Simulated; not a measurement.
This is a single-point calculation with the program on WSe2 as a 2H monolayer; the level of theory is PBE. The cell was relaxed with r2SCAN and then strained (in-plane biaxial -2.0 %), with the atoms relaxed again with r2SCAN; k points keep the names of the unstrained zone.

input.yaml:
```yaml
crystal:
  lattice:
    - [3.2481338197, 0.0, 0.0]
    - [-1.6240669099, 2.8129664028, 0.0]
    - [0.0, 0.0, 31.2377754424]
  atoms:
    - { symbol: W, position: [0.3333333333, 0.6666666667, 0.2881127056] }
    - { symbol: Se, position: [0.6666666667, 0.3333333333, 0.3420605389] }
    - { symbol: Se, position: [0.6666666667, 0.3333333333, 0.2341648723] }
  periodic: [true, true, false]
kpoints:
  mp_grid: { grid: [12, 12, 1] }
  band_path:
    path:
      - [0.0, 0.0, 0.0]
      - [0.5, 0.0, 0.0]
      - [0.3333333333, 0.3333333333, 0.0]
      - [0.174479, 0.174479, 0.0]
    npoints: 1
hamiltonian:
  xc: pbe
scf:
  occupations: { method: fermi_dirac, width: 0.02 }
  n_extra_bands: 4
output:
  forces: true
  stress: true
  eigenvalues: true
  write_density: true
  write_potential: true
  elf: true
  volumetric_format: npy
```

Command: `dft run input.yaml --threads 2 --pin off --max-ram 18432MiB --backend cpu --events-out ev --progress --plain --runs-dir out`.

Task: It took 6.4 s on 2 threads of AMD EPYC 7R13 Processor (Zen 3), on a shared host, load about 1.4 per core. What peak of host memory did it reach?

Result: About 0.64 GiB.

The output, standing remarks left out:
```
Functional definition: PBE
Crystal: 3 atoms, lattice volume = 285.416 Å³
Basis set: ecut = 420 eV, 5709 PW (Γ)
Bands: 27, of which v1, the nominal top of the filled ones, is band 23 counted from 1 (22 counted from 0)
Symmetry: 12 space group operations
Space group: P-6m2 (ITA 187)
k-points: 19 of 144 (time reversal used)
SCF iter   1: HF=-21324.605843 eV  Δρ=2.20e-3  dr2=5.15e-3
SCF iter   2: HF=-21324.607757 eV  Δρ=1.22e-3  dr2=2.00e-3
SCF iter   3: HF=-21324.609811 eV  Δρ=6.41e-4  dr2=1.96e-3
SCF iter   4: HF=-21324.610060 eV  Δρ=7.79e-5  dr2=1.10e-5
SCF iter   5: HF=-21324.610054 eV  Δρ=2.04e-5  dr2=1.99e-6
SCF iter   6: HF=-21324.610054 eV  Δρ=4.02e-6  dr2=7.15e-8
SCF 1 converged in 6 iterations: F = -21324.610055 eV  dr2 = 7.15e-8
WARN: The input density's exchange-correlation potential varies sharply where the density is thin. Do not read a vacuum level from v_tot or v_xc, or from such a field of the output density. […]
SCF converged after 6 iterations
Free energy (F): -21324.610055 eV
Fermi energy:    -4.225507 eV
--- Per-component energies (eV) ---
  E_band       = -1655.060455
  E_kinetic    = 690.861140
  E_local      = -133010.917511
  E_nonlocal   = -1190.001375
  E_hartree    = 65990.082002
  E_xc         = -476.954117
  E_vxc        = -437.305272
  E_paw        = -12385.506929
  E_vpaw       = 312.206776
  E_ewald      = 59057.828008
--- Forces (eV/Å), atoms counted from 1 ---
  atom   1  W       0.00000      0.00000      0.00000
  atom   2  Se      0.00000      0.00000      0.35863
  atom   3  Se      0.00000      0.00000    -0.35863
--- 2D stress c σ (N/m, compression-positive) ---
        4.182816       0.000000       0.000000
        0.000000       4.182816       0.000000
        0.000000       0.000000       0.000000
  P = ½ c Tr σ = 4.1828 N/m
--- Band table (eV; the first three rows and the last of 19) ---
  k-point 0: bands = […, -7.3999, -7.3133, -7.3133, -6.1421, -6.1421, -5.5550, -1.9233, -1.9233, -1.7714, -1.7714]
  k-point 1: bands = […, -7.6390, -7.6058, -7.2049, -6.3294, -6.1511, -5.5700, -2.2696, -2.1789, -1.9154, -1.7374]
  k-point 2: bands = […, -8.4241, -8.1010, -6.9061, -6.7656, -6.3729, -5.7060, -2.9321, -2.3893, -2.2363, -1.3284]
  k-point 18: bands = […, -10.4175, -9.5173, -8.8034, -8.4469, -7.4991, -5.0343, -3.2326, -2.2811, -1.4014, 0.1651]
```

The rows of the band table are 0: (0, 0, 0) = Γ, 1: (0, 0.083, 0), 2: (0, 1/6, 0), 18: (1/3, 1/3, 0) = K.

The file bands.tsv (bands near the Fermi energy, numbered from 0, rounded):
```tsv
# k_distance	band_18	band_19	band_20	band_21	band_22	band_23	band_24	band_25	band_26
# fermi_ev = -4.225507
# [0, 0, 0] at k_distance = 0.000000
# [0.5, 0, 0] at k_distance = 1.116826
# [0.3333333333, 0.3333333333, 0] at k_distance = 1.761625
# [0.174479, 0.174479, 0] at k_distance = 2.376200
# levels_relative_to = fermi_ev
0.000	-3.088	-3.088	-1.917	-1.917	-1.330	2.302	2.302	2.454	2.454
1.117	-5.085	-3.780	-3.094	-1.861	-1.602	1.814	2.081	2.969	3.718
1.762	-5.292	-4.578	-4.221	-3.274	-0.809	0.993	1.944	2.824	4.391
2.376	-4.710	-4.140	-2.890	-2.197	-1.590	0.824	1.792	1.903	3.569
```
In order the rows are Γ, M, K, Γ–K (0.52).

Planar averages along the third cell vector, from rho_z.tsv and v_z.tsv (valence density with its augmentation; electrostatic potential energy of an electron):

| z (Å) | ρ (e/Å³) | v_es (eV) |
| --- | --- | --- |
| 1.01 | 0.0000 | 0.00 |
| 1.88 | 0.0000 | 0.00 |
| 2.75 | 0.0000 | 0.00 |
| 3.47 | 0.0000 | 0.00 |
| 3.90 | 0.0001 | 0.00 |
| 4.34 | 0.0004 | -0.01 |
| 4.77 | 0.0013 | -0.03 |
| 5.21 | 0.0049 | -0.10 |
| 5.50 | 0.0118 | -0.24 |
| 5.93 | 0.0440 | -0.87 |
| 6.36 | 0.1517 | -3.37 |
| 6.80 | 0.5169 | -8.53 |
| 7.23 | 2.0383 | -10.02 |
| 7.66 | 1.0594 | -10.54 |
| 8.10 | 0.4664 | -11.12 |
| 8.53 | 0.8429 | -16.80 |
| 8.97 | 1.1698 | -21.68 |
| 9.40 | 0.9319 | -17.97 |
| 9.83 | 0.4800 | -11.44 |
| 10.27 | 0.8518 | -10.64 |
| 10.70 | 2.1470 | -10.11 |
| 11.14 | 0.6652 | -8.94 |
| 11.57 | 0.1798 | -4.20 |
| 12.00 | 0.0539 | -1.07 |
| 12.29 | 0.0225 | -0.45 |
| 12.73 | 0.0060 | -0.12 |
| 13.16 | 0.0017 | -0.04 |
| 13.59 | 0.0004 | -0.01 |
| 14.03 | 0.0002 | 0.00 |
| 14.46 | 0.0000 | 0.00 |
| 15.19 | 0.0000 | 0.00 |
| 18.80 | 0.0000 | 0.00 |

PBE gives an indirect gap of 1.63 eV, from K to Γ–K (0.52 of the way from Γ); the least direct gap is 1.80 eV at K. With the atoms held, the mean in-plane stress is +4.18 N/m (compression positive). The largest force is 0.36 eV/Å.

No spin polarisation and no zero-point or thermal motion.

Spin-orbit coupling is left out, which matters wherever the heavy atoms make up the band edges.
